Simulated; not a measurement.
## IrO₂

```
Ir O
1.0
     0.00000    2.47717    2.47717
     2.47717    0.00000    2.47717
     2.47717    2.47717    0.00000
Ir O
1 2
Direct
  0.00000 0.00000 0.00000
  0.25000 0.25000 0.25000
  0.75000 0.75000 0.75000
```

Atom numbers follow the list: Ir1, O2, O3.

The cell was built from the fluorite type and relaxed in the same program, and has space group Fm-3m; it needn't be a known or the stable phase.

Spin polarisation is left out, and whether a magnetic state lies lower isn't shown here.

No spin–orbit coupling, which matters for the heavy atoms here.

Levels of theory: DFT, PBE, all-electron LAPW, scalar-relativistic; DFT, PBE, PAW with the program's default frozen-core files, scalar-relativistic.

For LAPW: a Γ-centred 12×12×12 k mesh, Fermi–Dirac smearing of 0.05 eV, basis error target 1 meV/atom, no spin polarisation. PAW takes a cutoff of 420 eV at this cell. The runs share mesh, smearing and spin set-up. Values come from LAPW unless marked.

| Item | Value |
| --- | --- |
| Löwdin charges (with 0.11 e of the cell spilling out of the atomic basis, so their sizes and signs hang on that basis) | Ir1 1.35, O2 -0.62 e |
| Band gap | none: with an odd electron count and no spin polarisation the bands can't all be full, a metal in this set-up (spin order or a larger cell could open a gap) |
| Volume per atom | 68.4 bohr³ |

Q: Predict this quantity. Pressure at this cell.

A: 1.0 kbar.

Q: Give the computed value. Bader charges (from the PAW run).

A: Ir1 +1.59, O2 -0.80 e.

Q: Predict this quantity. Density of states at the Fermi level (0.2 eV bin).

A: 1.42 states/eV per cell.

Timing: of two timed runs behind this (inputs of 3 atoms), the shorter took 23 s of wall time and the longer 41 s, on one thread (processor not recorded). The program was a development build.
